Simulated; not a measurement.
**Calculated 75As NMR of the central transition for GaAsO4**

Cell: a refined structure from the COD, ions relaxed with PBE at fixed cell.

Space group P3_121 (No. 152); a = 5.0510, c = 11.4210 Å, γ = 120.00°.

| site | Wyckoff | site symmetry | x | y | z |
| --- | --- | --- | --- | --- | --- |
| Ga | 3a | .2. | 0.4496 | 0.0000 | 0.3333 |
| As | 3b | .2. | 0.4489 | 0.0000 | 0.8333 |
| O7 | 6c | 1 | 0.3945 | 0.3184 | 0.3814 |
| O13 | 6c | 1 | 0.3948 | 0.2961 | 0.8705 |

One atom of each set is listed.

The numbers come from a DFT calculation (r2SCAN, plane waves and PAW, scalar-relativistic, 500 eV cutoff, Γ-centred 5×5×2 k-points, Fermi–Dirac smearing 0.02 eV).

75As has I = 3/2 and Q = 311.0 mb (Pyykkö 2018); at 23.5 T its Larmor frequency is ν₀ = 171.9 MHz. Only the quadrupole interaction is simulated: positions count from each site's isotropic chemical shift, and J coupling is left out, as are shift anisotropy and dipolar coupling, which fast spinning averages.

Simulated pattern of one As site (fast magic-angle spinning, Gaussian broadening 0.4 kHz):

```
offset (kHz)  height
      -13.65       0
      -13.28       0
      -12.92       4
      -12.55       8
      -12.18       8
      -11.81       8
      -11.45      12
      -11.08      20
      -10.71      21
      -10.34      22
       -9.97      23
       -9.61      24
       -9.24      26
       -8.87      27
       -8.50      29
       -8.14      31
       -7.77      34
       -7.40      42
       -7.03      81
       -6.66     100
       -6.30      80
       -5.93      73
       -5.56      75
       -5.19      86
       -4.83      84
       -4.46      66
       -4.09      57
       -3.72      51
       -3.35      47
       -2.99      44
       -2.62      41
       -2.25      39
       -1.88      37
       -1.52      35
       -1.15      33
       -0.78      32
       -0.41      28
       -0.04      10
        0.32       0
        0.69       0
```

Question: Which |C_Q| and η does the pattern imply?

Answer: The pattern spans 12.8 kHz before broadening and its centre of gravity is at -5.57 kHz, which fixes P_Q; the places of the horns and steps fix η. That gives P_Q = 6.19 MHz, |C_Q| = 5.72 MHz and η = 0.71. The sign of C_Q can't be read from the pattern.

At this cell the principal stresses reach 5 GPa in size with r2SCAN, which can matter for small gradients. The largest force is 0.6 eV/Å, so the atoms aren't at the calculated equilibrium and relaxing them would move these values.

The run behind this (18 atoms in its input) took 2.1 min of wall time on one thread of Arm Neoverse N1. Command: `dft run input.yaml --threads 1 --pin off --max-ram 2560MiB --backend cpu --events-out ev --progress --plain --runs-dir out`. The host was shared, and the program was a development build.
